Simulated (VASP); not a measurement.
# CdTe: phonons at the zone centre

CdTe, F-43m (no. 216), 2 atoms in the cell. PBEsol, zone-centre phonons; PAW potentials Te, Cd (PBE set).

Geometry: relaxed with this functional.

## Input

INCAR:
```
PREC = Accurate
ENCUT = 500
EDIFF = 1E-8
ISMEAR = 0
SIGMA = 0.02
LREAL = F
LASPH = T
ALGO = Normal
NELM = 120
LWAVE = F
LCHARG = F
GGA = PS
IBRION = 6
NFREE = 2
POTIM = 0.015
NSW = 1
ISIF = 2
KPAR = 2
ADDGRID = F
```

KPOINTS:
```
Automatic mesh
0
Gamma
  8 8 8
  0 0 0
```

POSCAR:
```
CdTe
1.0
    0.0000000000      3.2489395751      3.2489395751
    3.2489395751      0.0000000000      3.2489395751
    3.2489395751      3.2489395751      0.0000000000
Te Cd
1 1
Direct
    0.7500000000      0.7500000000      0.7500000000
    0.0000000000      0.0000000000      0.0000000000
```

Commands:
```
cat potpaw_PBE.64/Te/POTCAR potpaw_PBE.64/Cd/POTCAR > POTCAR
mpirun -np 2 vasp_std > vasp.out
```

## Result

- Highest optical mode (cm⁻¹): 142
- Lowest optical mode (cm⁻¹, negative if imaginary): 142

Optical modes at the zone centre:

| cm⁻¹ |
|---|
| 141.5 |
| 141.5 |
| 141.5 |

Limits: the long-range field of polar modes isn't in these frequencies, so the longitudinal modes come out as transverse ones; the cell was relaxed beforehand at a higher cutoff and on a dense mesh; whether these settings would do for relaxing it wasn't tried.

VASP 6.6.1 took 42 s on 2 cores (Intel Xeon 6975P-C (Granite Rapids)), a shared host.
